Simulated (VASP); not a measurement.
# PbSe: energy and pressure at two fixed cells

PbSe, R3m (no. 160), 2 atoms in the cell. BLYP; PAW potentials Pb_d, Se (PBE set).

The cell is changed on purpose: last atom moved by 0.05 Å along a1+a2+a3.

Second cell: the displaced cell, volume scaled by 1.03.

## Input

INCAR:
```
SYSTEM = PbSe
PREC = Accurate
ENCUT = 800
EDIFF = 1E-8
ISMEAR = 0
SIGMA = 0.02
LREAL = .False.
LASPH = .True.
GGA_COMPAT = .False.
ALGO = Normal
NELM = 150
ISIF = 2
LWAVE = .False.
LCHARG = .False.
GGA = B5
ALDAX = 1.0
AGGAX = 1.0
AGGAC = 1.0
ALDAC = 0.0
NBANDS = 17
KPAR = 2
ADDGRID = .True.
```

KPOINTS:
```
Automatic mesh
0
Gamma
  10 10 10
  0 0 0
```

POSCAR.step1:
```
PbSe
1.0
    0.0000000000      3.0909554363      3.0909554363
    3.0909554363      0.0000000000      3.0909554363
    3.0909554363      3.0909554363      0.0000000000
Pb Se
1 1
Direct
    0.0000000000      0.0000000000      0.0000000000
    0.5047159100      0.5047159100      0.5047159100
```

POSCAR.step2:
```
PbSe
1.0
    0.0000000000      3.0606500000      3.0606500000
    3.0606500000      0.0000000000      3.0606500000
    3.0606500000      3.0606500000      0.0000000000
Pb Se
1 1
Direct
    0.0000000000      0.0000000000      0.0000000000
    0.5047159100      0.5047159100      0.5047159100
```

Commands (each step's output is kept before the next begins):
```
cat potpaw_PBE.64/Pb_d/POTCAR potpaw_PBE.64/Se/POTCAR > POTCAR
cp POSCAR.step1 POSCAR
mpirun -np 2 vasp_std > vasp.out
rm WAVECAR CHG
cp POSCAR.step2 POSCAR
mpirun -np 2 vasp_std > vasp.out
```

## Result

- Energy of the cell in POSCAR.step1 less that of the cell in POSCAR.step2 (eV/atom): -0.0280
- Pressure on the cell in POSCAR.step2 (GPa): 6.1
- Gap of the cell in POSCAR.step2 on the mesh (eV): 0.41

POSCAR.step1 is the displaced cell, volume scaled by 1.03; POSCAR.step2 is the given cell with its last atom moved by 0.05 A along a1+a2+a3, and the other values belong to it.

Limits: Spin-orbit coupling is left out, and with elements this heavy it changes the gap; one atom is displaced by 0.05 Å on purpose; pressure, forces and gap belong to that cell (POSCAR.step2), and the energy difference is that of POSCAR.step1 less this one; the gap is that of the mesh's own k points, so odd and even meshes can disagree.

VASP 6.6.1 took 362 s on 2 cores (AMD EPYC 7R43 (Zen 3)), a shared host.
